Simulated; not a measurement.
WO₃ at a changed volume: ¹⁷O NMR of the central transition

Cell: a diffraction structure from the COD, relaxed with PBE at fixed cell and then changed (volume scaled by 0.97).

Space group P6/mmm (No. 191); a = 7.2243, c = 3.8596 Å, γ = 120.00°.

| site | Wyckoff | site symmetry | x | y | z |
| --- | --- | --- | --- | --- | --- |
| W | 3f | mmm | 0.5000 | 0.0000 | 0.0000 |
| O4 | 3g | mmm | 0.5000 | 0.0000 | 0.5000 |
| O7 | 6l | mm2 | 0.2116 | 0.4231 | 0.0000 |

One atom of each set is listed.

Computed with an electronic-structure code: DFT, PBE, plane waves and PAW, scalar-relativistic, 420 eV cutoff, Γ-centred 4×4×6 k-points, Fermi–Dirac smearing 0.02 eV.

¹⁷O has I = 5/2 and Q = -25.58 mb (Pyykkö 2018); at 18.8 T its Larmor frequency is ν₀ = 108.6 MHz. Only the quadrupole interaction is simulated: positions count from each site's isotropic chemical shift, and J coupling is left out, as are shift anisotropy and dipolar coupling, which fast spinning averages.

The O sites: O4 (3 atoms; 2 W at 1.93 Å, angle 180°); O7 (6 atoms; 2 W at 1.87 Å, angle 150°).

Fitted components of the simulated spectrum:

```
component  |C_Q| (MHz)     η
        A        0.976  0.14
        B         2.48  0.03
```

Problem. Which site most likely gives which component?

Solution. By the calculation, A is O7, B is O4. At O7 V_zz runs parallel to the line that joins its two neighbours (within 1°). At O4 V_zz points along the line of its two bonds (within 1°).

Without spin–orbit coupling the gradients at and beside W can be off by some per cent, at some sites by more. At this changed cell the PBE pressure is 10 GPa. The atoms aren't relaxed in the changed cell (largest force 0.3 eV/Å).

Timing: the run behind this (12 atoms in its input) took 15 s (wall time) on one thread of Arm Neoverse V2. Command: `dft run input.yaml --threads 1 --pin off --max-ram 2560MiB --backend cpu --events-out ev --progress --plain --runs-dir out`. The host was shared, and the program was a development build.
